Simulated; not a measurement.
Cu Kα1 powder pattern (kinematic, no thermal factors).
2θ (°) (relative intensity): 22.39 (3), 28.36 (1), 28.50 (1), 36.74 (100), 40.36 (38), 40.52 (75), 46.98 (49), 63.62 (19), 63.85 (19), 67.31 (16), 71.24 (13), 73.50 (12), 73.82 (6), 74.64 (12), 85.00 (8), 85.20 (8), 87.26 (4), 87.67 (8), 88.46 (15)

The pattern is computed from a structure relaxed with the program, DFT PBE, scalar-relativistic, plane waves, PAW. No spin polarisation. Its elements are Ge, Ti, Zr.

Problem. Give the structure.

Solution. ZrTi₃Ge₈.
Space group C222 (No. 21). a = 5.131 Å, b = 8.775 Å, c = 8.931 Å, α = 90.00°, β = 90.00°, γ = 90.00°
```csv
atom,site,symmetry,x,y,z
Zr,2c,222,0.5000,0.0000,0.5000
Ti,2a,222,0.0000,0.0000,0.0000
Ti,4k,..2,0.2500,0.7500,0.2489
Ge,4h,.2.,0.5000,0.6663,0.5000
Ge,4g,.2.,0.5000,0.1694,0.0000
Ge,8l,1,0.7536,0.0831,0.7557
```

A pattern alone doesn't exclude other cells with like lines; this is the one computed.

The structure comes from a generated guess; another structure or a mixture of phases may lie lower.

Wall times with 12 atoms in the input, where recorded: PBE single point, 1.7 min; PBE cell relaxation, 2.9 min. They ran on 4 threads of Intel Xeon Platinum 8259CL (Skylake/Cascade Lake). The times give a sense of scale, and aren't a controlled comparison. The hosts were shared, so the times are rough. The program was a development build.
